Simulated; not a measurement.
Input

```yaml
crystal:
  lattice:
    - [-1.9343910321, 1.9343910321, 1.9343910321]
    - [1.9343910321, -1.9343910321, 1.9343910321]
    - [1.9343910321, 1.9343910321, -1.9343910321]
  atoms:
    - { symbol: "Y", position: [0.0, 0.0, 0.0] }
hamiltonian:
  xc: pbesol
  pseudopotentials:
    kind: paw
    paw:
      "Y": "pseudopotentials/Y.paw"
basis:
  ecutwfc: 420
  fft_grid_basis: typed
kpoints:
  mp_grid: { grid: [13, 13, 13], shift: [0, 0, 0] }
magnetization:
  spin_polarized: false
scf:
  occupations: { method: fermi_dirac, width: 0.1 }
  lower_state_search: "off"
output:
  stress: true
  write_density: true
  write_potential: true
  elf: true
  volumetric_format: npy
```

Terminal output

```
Warning: the record states the generating functional pbe (its physics header spells it `PBE`), which answers neither for hamiltonian.xc's functional nor for the pbesol family's — results may be inconsistent (PPs are generated against a specific XC)
Engine: dft, aarch64-unknown-linux-gnu
Pseudopotentials: kind: paw
Pseudopotential: Y, paw, valence charge 11, recommended cutoff 420 eV (normal) 
Functional definition: PBEsol
  exchange = pbesol_x
  correlation = pbesol_c
Crystal: 1 atoms, lattice volume = 28.953 Å³
Basis set: ecut = 420 eV, 555 PW (Γ)
Bands: 10, of which v1, the nominal top of the filled ones, is band 6 counted from 1 (5 counted from 0)
Symmetry: 48 space group operations
Space group: Im-3m (ITA 229), of the structure as read, at distance tolerance 3.1e-5 Å
k-points: 84 of 2197
Non-local potential: Y, projectors of the file, l = 0: 3, l = 1: 2, l = 2: 2, l = 3: 1
PAW form: soft (Blöchl's): semilocal exchange-correlation on the pseudo side does not see the compensation charge
PAW frozen core: Y, regenerated for the run's functional, and the local potential with it (the file was generated under x = pbe(κ = 0.804, μ = 0.2195149727645171), c = pbe(β = 0.06672455060314922))
PAW one-centre angular grid: Y, 590 points (default); XC on 64 Gauss nodes
Initial density: superposition of atomic densities (neutral atoms: chi_scale 0, normalization atom), corrected by the library's trained network
Initial wavefunctions: pseudopotential atomic-orbital guess
Functional: x = pbesol(κ = 0.804, μ = 0.12345679012345678), c = pbesol(β = 0.046)
SCF iter   1: F=—  HF=-3794.955769 eV  |F-HF|=—  |Δ(HF+E_count)|=         —  Δρ=2.07e-3  dr2=6.11e-4  ethr=1.77e-3  ⟨swp⟩=5.0  Hψ=4755  notcnv=0
SCF iter   2: F=—  HF=-3794.955850 eV  |F-HF|=—  |Δ(HF+E_count)|=   8.01e-5  Δρ=1.18e-3  dr2=2.28e-4  ethr=5.56e-6  ⟨swp⟩=2.5  Hψ=1902  notcnv=0
SCF iter   3: F=—  HF=-3794.955904 eV  |F-HF|=—  |Δ(HF+E_count)|=   5.48e-5  Δρ=1.96e-4  dr2=8.99e-6  ethr=2.07e-6  ⟨swp⟩=1.0  Hψ=840  notcnv=0
SCF iter   4: F=—  HF=-3794.955905 eV  |F-HF|=—  |Δ(HF+E_count)|=   1.03e-6  Δρ=5.37e-5  dr2=4.40e-7  ethr=8.17e-8  ⟨swp⟩=1.0  Hψ=840  notcnv=0
iter 5 did not close the SCF: its close was put off for the readings that it lacked (scf_convergence_deferred on its scf_iter line)
SCF iter   5: F=-3794.955905 eV  HF=-3794.955905 eV  |F-HF|=8.61e-9  |Δ(HF+E_count)|=   9.12e-8  Δρ=6.11e-6  dr2=1.33e-8  ethr=4.00e-9  ⟨swp⟩=2.5  Hψ=1084  notcnv=0
SCF iter   6: F=-3794.955905 eV  HF=-3794.955905 eV  |F-HF|=4.86e-10  |Δ(HF+E_count)|=   4.27e-9  Δρ=1.59e-6  dr2=6.91e-10  ethr=1.21e-10  ⟨swp⟩=4.7  Hψ=4078  notcnv=0
SCF 1 converged in 6 iterations: F = -3794.955905 eV  dr2 = 6.91e-10
SCF converged after 6 iterations
Free energy (F): -3794.955905 eV
Harris-Foulkes:  -3794.955905 eV  (|F-HF|=4.86e-10)
Internal energy: -3794.882673 eV  (E = F + TS)
E sigma→0 (E₀):  -3794.919289 eV
Entropy (-TS):   -0.073233 eV (-73.233 meV/atom)
Fermi energy:    10.840830 eV
--- Per-component energies (eV) ---
  E_band       = -103.793861
  E_kinetic    = 306.851553
  E_local      = -568.358160  (includes V_loc(G=0)·N_el)
  E_nonlocal   = 52.113653
  E_hartree    = 179.627920
  E_xc         = -172.182671
  E_vxc        = -198.806381  (∫ρ·V_xc dr)
  E_paw        = -2773.595316  (= ΣΔE_a)
  E_vpaw       = -54.849751  (= ΣTr[D̂ρ^β])
  E_aug_tail   = 0.000002  (compensation charges beyond the density's cutoff)
  E_ewald      = -819.488426
  E_core_change = 0.148773  (= ΣΔE_core)
  E_smearing   = -0.073233  (= −TS)
  E_closure    = -0.000000  (closes the sum)
  Σ components = -3794.955905   (vs F -3794.955905, Δ=0.00e0)
--- Stress (GPa, compression-positive) ---
        3.789812       0.000000       0.000000
        0.000000       3.789812      -0.000000
       -0.000000      -0.000000       3.789812
  P = ⅓ Tr σ = 3.7898 GPa (37.898 kbar)
--- Band table (eV; the first three rows and the last of 84) ---
  k-point 0: bands = ["-31.5684", "-11.1840", "-11.1840", "-11.1840", "5.8904", "12.6360", "12.6360", "12.6360", "14.8560", "14.8560"]
  k-point 1: bands = ["-31.5617", "-11.2359", "-11.1996", "-11.1844", "6.0673", "12.5018", "12.5739", "12.8103", "14.6443", "14.8491"]
  k-point 2: bands = ["-31.5432", "-11.3768", "-11.2424", "-11.1856", "6.5657", "12.1632", "12.2991", "13.3238", "14.3719", "14.8546"]
  k-point 83: bands = ["-31.3694", "-11.7582", "-11.7485", "-11.7485", "9.1010", "9.1114", "16.0230", "16.0230", "16.7971", "16.8612"]
```

The PBEsol equation of state behind this took 1 s of wall time on 2 threads of Arm Neoverse V1. The host was shared with other jobs. The program was a development build.
